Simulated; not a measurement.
All numbers below come from DFT PBE, scalar-relativistic, plane waves, PAW. Settings: cutoff 420 eV, Γ-centred meshes spaced at most about 0.3 Å⁻¹, and about 0.25 Å⁻¹ or finer for metals (2π included), Gaussian smearing. No spin polarisation in the final relaxations.

All energies are static (0 K, no zero-point motion).

Two forms of InB were relaxed alike.

1.

```cif
data_structure
_symmetry_space_group_name_H-M 'F-43m'
_symmetry_Int_Tables_number 216
_cell_length_a 5.3920
_cell_length_b 5.3920
_cell_length_c 5.3920
_cell_angle_alpha 90.000
_cell_angle_beta 90.000
_cell_angle_gamma 90.000
_cell_volume 156.77
loop_
_atom_site_label
_atom_site_type_symbol
_atom_site_symmetry_multiplicity
_atom_site_Wyckoff_symbol
_atom_site_fract_x
_atom_site_fract_y
_atom_site_fract_z
_atom_site_occupancy
In1 In 4 a 0.00000 0.00000 0.00000 1
B1 B 4 d 0.25000 0.25000 0.75000 1
```

2.

```cif
data_structure
_symmetry_space_group_name_H-M 'I-4m2'
_symmetry_Int_Tables_number 119
_cell_length_a 3.2074
_cell_length_b 3.2074
_cell_length_c 6.9124
_cell_angle_alpha 90.000
_cell_angle_beta 90.000
_cell_angle_gamma 90.000
_cell_volume 71.11
loop_
_atom_site_label
_atom_site_type_symbol
_atom_site_symmetry_multiplicity
_atom_site_Wyckoff_symbol
_atom_site_fract_x
_atom_site_fract_y
_atom_site_fract_z
_atom_site_occupancy
In1 In 2 b 0.50000 0.50000 0.00000 1
B1 B 2 c 0.00000 0.50000 0.25000 1
```

**Question.** Which is lower in energy, and by how much?

**Answer.** Cell 2 is lower, by 94 meV/atom. Cell 1 has the zinc blende type, space group F-43m (No. 216), 19.6 Å³/atom and no gap on its mesh; cell 2 has space group I-4m2 (No. 119), 17.8 Å³/atom and no gap. The denser one is the lower, and pressure would at first widen the difference. Even the lower one lies +1.12 eV/atom against the reference forms of the elements (uncorrected), so neither is stable at this level. In cell 1, In is surrounded by 4 B at 2.33 Å; around B lie 4 In at 2.33 Å. In cell 2, In has 4 B at 2.36 Å; B is surrounded by 4 In at 2.36 Å. Both come from invented guesses.

Cells relaxed within their symmetry can be saddle points. The I-4m2 cell of InB came from shaking the F-43m one.

Of two of the runs behind this (PBE cell relaxation; inputs of 2 atoms), the shorter took 76 s of wall time and the longer 4.5 min, on one thread of Intel Xeon at 2.5 GHz (Skylake/Cascade Lake). Launch command: `dft run input.yaml --threads 1 --pin off --max-ram 2560MiB --backend cpu --events-out ev --progress --plain --runs-dir out`. The hosts were shared, so the times are rough. The program was a development build.
